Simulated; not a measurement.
An ordered 8-atom cell of AlBSb2 on the zincblende lattice (P-4m2), relaxed with r2SCAN. B is surrounded by 4 Sb at 2.36–2.37 Å; Sb is surrounded by 4 B at 2.36 Å; Sb is surrounded by 2 B at 2.37 Å and 2 Al at 2.61 Å; Al is surrounded by 4 Sb at 2.60–2.61 Å; Sb is surrounded by 4 Al at 2.60 Å.

Space group P-4m2 (No. 115). a = 4.011 Å, b = 4.011 Å, c = 11.667 Å, α = 90.00°, β = 90.00°, γ = 90.00°

| atom | site | symmetry | x | y | z |
| --- | --- | --- | --- | --- | --- |
| B | 2g | 2mm. | 0.5000 | 0.0000 | 0.8939 |
| Sb | 1b | -4m2 | 0.5000 | 0.5000 | 0.0000 |
| Sb | 2e | 2mm. | 0.0000 | 0.0000 | 0.2144 |
| Al | 2g | 2mm. | 0.5000 | 0.0000 | 0.3582 |
| Sb | 1c | -4m2 | 0.5000 | 0.5000 | 0.5000 |

3 runs of a plane-wave code on this cell differ in the functional (and in the settings that go with it). Levels are in eV from each run's valence top; v1 is the last filled band, c1 the first empty one.

Run A, mean stress 0.0 GPa (compression positive):
```
point     v2     v1    c1    c2
    Γ   0.00   0.00  0.43  0.49
    X  -0.84  -0.80  0.73  0.82
    M  -3.29  -3.29  0.86  0.87
    Z  -0.38  -0.38  0.41  0.53
```

Run B, mean stress -0.8 GPa (compression positive):
```
point     v2     v1    c1    c2
    Γ   0.00   0.00  1.51  1.52
    X  -0.89  -0.84  1.79  1.88
    M  -3.43  -3.43  1.82  1.84
    Z  -0.38  -0.38  1.44  1.61
```

Run C, mean stress +1.2 GPa (compression positive):
```
point     v2     v1    c1    c2
    Γ   0.00   0.00  0.26  0.35
    X  -0.77  -0.74  0.52  0.58
    M  -3.12  -3.12  0.64  0.67
    Z  -0.36  -0.36  0.25  0.36
```

Q: Match the runs to PBE, r2SCAN, PBE0.

A: A is r2SCAN, B is PBE0, C is PBE. In order of the gap: PBE 0.25, r2SCAN 0.41, PBE0 1.44 eV. The stress vanishes for r2SCAN, which relaxed the cell.

Simulation only: spin-unpolarised, and no claim that this is the phase found in nature.

Spin-orbit coupling is left out, which matters wherever the heavy atoms make up the band edges.

The stress of a hybrid is loosely converged in these runs.

The meshes of the hybrids are coarse, so their gaps aren't converged to the digits shown.

Wall-clock times with 8 atoms in the input: r2SCAN single point, 8.9 s; PBE band structure, 13 s; PBE relaxation, 26 s; r2SCAN relaxation, 39 s; PBE0 single point, 93 s. They ran on 4 threads of Arm Neoverse V2. Launch command: `dft run input.yaml --threads 4 --pin off --max-ram 6451MiB --backend cpu --events-out ev --progress --plain --runs-dir out`. This isn't a like-for-like benchmark. The hosts were shared, and the program was a development build.
